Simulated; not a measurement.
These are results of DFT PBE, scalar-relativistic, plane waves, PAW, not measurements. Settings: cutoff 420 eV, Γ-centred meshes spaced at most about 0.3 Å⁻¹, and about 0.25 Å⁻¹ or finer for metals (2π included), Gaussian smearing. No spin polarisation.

Temperature and zero-point effects are left out.

Two relaxed structures of TiSb2Se2:

A. Space group I4/mmm (No. 139), tetragonal, a = 3.689 Å, c = 19.176 Å. Ti has 8 Sb at 2.99 Å and 4 Ti at 3.69 Å; Sb is surrounded by 1 Sb at 2.90 Å and 4 Ti at 2.99 Å; around Se lie 4 Se at 2.61 Å.

B. Space group P6/mmm (No. 191), hexagonal, a = 5.153 Å, c = 8.183 Å. Ti has 2 Se at 2.38 Å and 6 Sb at 2.97 Å; Sb is surrounded by 3 Sb at 2.97 Å, 3 Ti at 2.97 Å and 6 Se at 3.81 Å; around Se lie 1 Ti at 2.38 Å, 1 Se at 3.42 Å and 6 Sb at 3.81 Å.

**Question.** Which is lower in energy, and by how much?

**Answer.** A is lower, by 121 meV/atom. A has space group I4/mmm (No. 139), 26.1 Å³/atom and no gap on its mesh; B has space group P6/mmm (No. 191), 37.6 Å³/atom and no gap. Counting Sb or Se atoms around Ti (for each partner element, those within 1.25 times its shortest distance or 1.15 times the sum of covalent radii, where it is the nearest in units of that sum or under 1.3; a plus sign parts groups by distance over the sum of covalent radii), A has Ti 8 and B has Ti 2+6. A holds Sb–Sb pairs (shortest 2.90 Å) and Se–Se nets (shortest 2.61 Å); B holds Sb–Sb nets (shortest 2.97 Å). Both come from invented guesses. The lowest form computed isn't among them: it has space group P-3m1 (No. 164), 26.9 Å³/atom and lies 0.59 eV/atom below the best shown.

Weakly bound directions are ill-defined at this level, which has no dispersion term (I4/mmm, P6/mmm), and this can change margins and order among such cells. These runs have no spin–orbit coupling, which can matter for Sb. Cells relaxed within their symmetry can be saddle points. Some types were kept out of the candidates beforehand, so the set may lack a known form.
